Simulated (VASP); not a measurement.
**A VASP 6.6.1 single-point calculation on HgS**

INCAR

```
IBRION = -1
ENCUT = 520
METAGGA = MBJ
LREAL = .FALSE.
LWAVE = .FALSE.
TIME = 0.5
ISIF = 2
LCHARG = .FALSE.
EDIFF = 1E-7
NSW = 0
ALGO = Damped
PREC = Accurate
NBANDS = 16
ISMEAR = -1
NELM = 120
LASPH = .TRUE.
SIGMA = 0.02
```

KPOINTS

```
KPOINTS created by Atomic Simulation Environment
0
Gamma
8 8 8
0 0 0
```

POSCAR

```
Hg S
 1.0000000000000000
    -0.0000000000000000    2.9651863022279592    2.9651863022279592
     2.9651863022279592    0.0000000000000000    2.9651863022279592
     2.9651863022279592    2.9651863022279592    0.0000000000000000
 Hg  S
   1   1
Cartesian
  0.0000000000000000 -0.0000000000000000  0.0000000000000000
  1.4825931511139794  1.4825931511139794  1.4825931511139794
```

The recommended PBE PAW datasets give the neutral cell 18 valence electrons.

Command

```
mpirun -np 1 vasp_std
```

**Question.** Predict the outcome of this run.

**Answer.** It converged. Results: gap between bands v and c on the k mesh 0.65 eV; least direct gap on the k mesh 0.65 eV. Band v is the last that the valence electrons fill when counted band by band, and c is the next.

OSZICAR

```
N       E                     dE             d eps       ncg     rms           ort
DAV:   1     0.128959645432E+04    0.12896E+04   -0.86024E+03   464   0.109E+03
DAV:   2     0.112660228027E+04   -0.16299E+03   -0.14713E+03   464   0.307E+02
DAV:   3     0.109944505932E+04   -0.27157E+02   -0.26390E+02   464   0.125E+02
DAV:   4     0.109660834295E+04   -0.28367E+01   -0.27866E+01   464   0.461E+01
DAV:   5     0.109618511556E+04   -0.42323E+00   -0.41880E+00   464   0.148E+01
SDA:   6     0.109735945836E+04    0.11743E+01   -0.55744E+00   464   0.111E+01   0.000E+00
DMP:   7     0.109745417684E+04    0.94718E-01   -0.19139E+00   464   0.261E+00   0.365E+00
DMP:   8     0.109769144594E+04    0.23727E+00   -0.54197E-01   464   0.805E-01   0.836E-01
DMP:   9     0.109784102435E+04    0.14958E+00   -0.17077E-01   464   0.286E-01   0.168E-01
DMP:  10     0.109793673685E+04    0.95713E-01   -0.74186E-02   464   0.113E-01   0.106E-01
...
DMP:  21     0.109800830275E+04   -0.11504E-03   -0.55030E-07   464   0.870E-07   0.691E-07
DMP:  22     0.109800821719E+04   -0.85566E-04   -0.14834E-07   464   0.268E-07   0.875E-08
DMP:  23     0.109800818975E+04   -0.27434E-04   -0.63836E-08   464   0.122E-07   0.170E-08
DMP:  24     0.109800819703E+04    0.72832E-05   -0.26276E-08   464   0.429E-08   0.288E-08
DMP:  25     0.109800820656E+04    0.95213E-05   -0.80724E-09   464   0.132E-08   0.881E-09
DMP:  26     0.109800820763E+04    0.10697E-05   -0.28139E-09   464   0.491E-09   0.216E-09
DMP:  27     0.109800820493E+04   -0.26928E-05   -0.10522E-09   464   0.183E-09   0.834E-10
DMP:  28     0.109800820334E+04   -0.15896E-05   -0.41533E-10   464   0.692E-10   0.415E-10
DMP:  29     0.109800820337E+04    0.22757E-07   -0.13618E-10   464   0.219E-10   0.160E-10
   1 F= 0.10980082E+04 E0= 0.10980082E+04  d E =-.408542E-09
```

The MBJ potential has no energy functional, so only its levels carry meaning.

On sound settings PBEsol gives a gap of 0.00 eV on its mesh and a pressure of -1.2 GPa for the intended cell.

Run time: the VASP run behind this (2 atoms in its input) needed 21 s of wall time on one MPI rank of Intel Xeon 6975P-C. The host was shared with other jobs.
